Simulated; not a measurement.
Theory: DFT PBE, scalar-relativistic, plane waves, PAW. Several structures of Ti2TeS from a search were relaxed, and the powder pattern of one of them was computed from 10° to 70° in 2θ (λ = 1.5406 Å).

Cu Kα1 powder pattern (kinematic, no thermal factors).
```json
{"2θ (°)": "13.90", "relative intensity": "34"}
{"2θ (°)": "25.81", "relative intensity": "27"}
{"2θ (°)": "28.01", "relative intensity": "33"}
{"2θ (°)": "29.43", "relative intensity": "44"}
{"2θ (°)": "36.83", "relative intensity": "85"}
{"2θ (°)": "38.45", "relative intensity": "100"}
{"2θ (°)": "39.54", "relative intensity": "11"}
{"2θ (°)": "42.57", "relative intensity": "2"}
{"2θ (°)": "46.90", "relative intensity": "30"}
{"2θ (°)": "50.45", "relative intensity": "22"}
{"2θ (°)": "53.07", "relative intensity": "28"}
{"2θ (°)": "55.14", "relative intensity": "4"}
{"2θ (°)": "57.53", "relative intensity": "3"}
{"2θ (°)": "57.89", "relative intensity": "5"}
{"2θ (°)": "59.93", "relative intensity": "6"}
{"2θ (°)": "61.07", "relative intensity": "14"}
{"2θ (°)": "61.85", "relative intensity": "11"}
{"2θ (°)": "64.42", "relative intensity": "13"}
{"2θ (°)": "67.42", "relative intensity": "35"}
```

Question: Which structure gives it?
A.

```cif
data_structure
_symmetry_space_group_name_H-M 'P4mm'
_symmetry_Int_Tables_number 99
_cell_length_a 3.4487
_cell_length_b 3.4487
_cell_length_c 6.3661
_cell_angle_alpha 90.000
_cell_angle_beta 90.000
_cell_angle_gamma 90.000
_cell_volume 75.72
loop_
_atom_site_label
_atom_site_type_symbol
_atom_site_symmetry_multiplicity
_atom_site_Wyckoff_symbol
_atom_site_fract_x
_atom_site_fract_y
_atom_site_fract_z
_atom_site_occupancy
Ti1 Ti 1 a 0.00000 0.00000 0.51222 1
Ti2 Ti 1 b 0.50000 0.50000 0.78561 1
Te1 Te 1 b 0.50000 0.50000 0.30870 1
S1 S 1 a 0.00000 0.00000 0.89347 1
```

B.

```cif
data_structure
_symmetry_space_group_name_H-M 'P6_3/mmc'
_symmetry_Int_Tables_number 194
_cell_length_a 3.4548
_cell_length_b 3.4548
_cell_length_c 14.0725
_cell_angle_alpha 90.000
_cell_angle_beta 90.000
_cell_angle_gamma 120.000
_cell_volume 145.46
loop_
_atom_site_label
_atom_site_type_symbol
_atom_site_symmetry_multiplicity
_atom_site_Wyckoff_symbol
_atom_site_fract_x
_atom_site_fract_y
_atom_site_fract_z
_atom_site_occupancy
Ti1 Ti 4 f 0.66667 0.33333 0.64391 1
Te1 Te 2 a 0.00000 0.00000 0.50000 1
S1 S 2 b 0.00000 0.00000 0.75000 1
```

C.

```cif
data_structure
_symmetry_space_group_name_H-M 'R-3m:H'
_symmetry_Int_Tables_number 166
_cell_length_a 3.6708
_cell_length_b 3.6708
_cell_length_c 19.0184
_cell_angle_alpha 90.000
_cell_angle_beta 90.000
_cell_angle_gamma 120.000
_cell_volume 221.93
loop_
_atom_site_label
_atom_site_type_symbol
_atom_site_symmetry_multiplicity
_atom_site_Wyckoff_symbol
_atom_site_fract_x
_atom_site_fract_y
_atom_site_fract_z
_atom_site_occupancy
Ti1 Ti 6 c 0.33333 0.66667 0.89233 1
Te1 Te 3 a 0.00000 0.00000 0.00000 1
S1 S 3 b 0.66667 0.33333 0.83333 1
```

D.

```cif
data_structure
_symmetry_space_group_name_H-M 'P-6m2'
_symmetry_Int_Tables_number 187
_cell_length_a 3.4460
_cell_length_b 3.4460
_cell_length_c 6.9696
_cell_angle_alpha 90.000
_cell_angle_beta 90.000
_cell_angle_gamma 120.000
_cell_volume 71.68
loop_
_atom_site_label
_atom_site_type_symbol
_atom_site_symmetry_multiplicity
_atom_site_Wyckoff_symbol
_atom_site_fract_x
_atom_site_fract_y
_atom_site_fract_z
_atom_site_occupancy
Ti1 Ti 2 i 0.66667 0.33333 0.71878 1
Te1 Te 1 a 0.00000 0.00000 0.00000 1
S1 S 1 d 0.33333 0.66667 0.50000 1
```

Answer: A. Its strongest line, at 2θ = 38.45°, has d = λ/(2 sin θ) = 2.339 Å and is the (1 0 2) reflection of the conventional P4mm cell with a = 3.449 Å, c = 6.366 Å. The others have their strongest lines at 32.6° (P-6m2); 33.9° (R-3m); 39.5° (P6_3/mmc). In energy it is level with the lowest of those shown within the noise.

These are computed cells and needn't be stable.

Cost: 4 of the runs behind this (PBE cell relaxation; inputs of 4 to 8 atoms) needed 37 to 65 s of wall time each, on one thread of Intel Xeon 6975P-C (Granite Rapids). Launch command: `dft run input.yaml --threads 1 --pin off --max-ram 2560MiB --backend cpu --events-out ev --progress --plain --runs-dir out`. The hosts were shared with other jobs. The program was a development build.
